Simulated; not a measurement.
All numbers below come from DFT PBE, scalar-relativistic, plane waves, PAW. All cells share a 420 eV cutoff and Γ-centred k meshes spaced at most about 0.3 Å⁻¹ (about 0.25 or finer for metals, 2π included). No spin polarisation.

Each guess is relaxed in cell and atoms at zero pressure, on a coarse mesh first where it starts far from rest and then on a converged one. The steps can't lower the symmetry of the start, but it can rise. Energies are static (0 K, no zero-point motion).

Two unrelaxed guesses for Si2As2O:

A.

```
CELL_PARAMETERS angstrom
4.05704 0.00000 0.00000
-2.02852 3.51350 0.00000
0.00000 0.00000 6.75517
ATOMIC_POSITIONS crystal
Si 0.33333 0.66667 0.61946
Si 0.66667 0.33333 0.38054
As 0.33333 0.66667 0.23811
As 0.66667 0.33333 0.76189
O 0.00000 0.00000 0.00000
```

B.

```
CELL_PARAMETERS angstrom
4.12989 0.00000 0.00000
0.00000 4.12989 0.00000
0.00000 0.00000 5.60207
ATOMIC_POSITIONS crystal
Si 0.50000 0.50000 0.24000
Si 0.50000 0.50000 0.76000
As 0.00000 0.50000 0.50000
As 0.50000 0.00000 0.50000
O 0.00000 0.00000 0.00000
```

Question: Where do they end, and which end is lower?

Answer: A ends lower, by 0.38 eV/atom. A: P-3m1 at 19.3 Å³/atom → P-3m1 at 16.0 Å³/atom; B: P4/mmm at 19.1 Å³/atom → P4/mmm at 17.2 Å³/atom. Counting As or Si atoms around O (for each partner element, those within 1.25 times its shortest distance or 1.15 times the sum of covalent radii, where it is the nearest in units of that sum or under 1.3; the shortest distance is added where it exceeds 1.18 times the sum of covalent radii), the end of A has O 6 from 2.5 Å and the end of B has O 8 from 2.8 Å. The end of B holds Si–Si pairs (shortest 2.33 Å) and As–As nets (shortest 2.56 Å); in the end of A the shortest Si–Si distance is 2.63 Å, near bonding range too and the shortest As–As distance is 3.53 Å. End of A. Conventional cell: a = 3.607 Å, c = 7.109 Å. Si is surrounded by 3 As at 2.47 Å, 3 Si at 2.63 Å and 1 As at 2.94 Å; around As lie 3 Si at 2.47 Å, 3 O at 2.52 Å and 1 Si at 2.94 Å; around O lie 6 As at 2.52 Å. End of B. Conventional cell: a = 3.616 Å, c = 6.573 Å. Si has 1 Si at 2.33 Å, 4 As at 2.79 Å and 4 O at 2.81 Å; As is surrounded by 4 As at 2.56 Å and 4 Si at 2.79 Å; around O lie 8 Si at 2.81 Å (long against the sum of covalent radii).

Ends held by symmetry can be saddle points. Neither end is the lowest form computed: that has space group P6/mmm (No. 191) and lies 0.48 eV/atom below the better end. Even the lowest of the cells shown lies +0.19 eV/atom against the elements. O stands nearly free of neighbours here, and without spin polarisation the energy of such atoms comes out too high. Some candidate types were left out of the draw beforehand, so a known form may be missing.
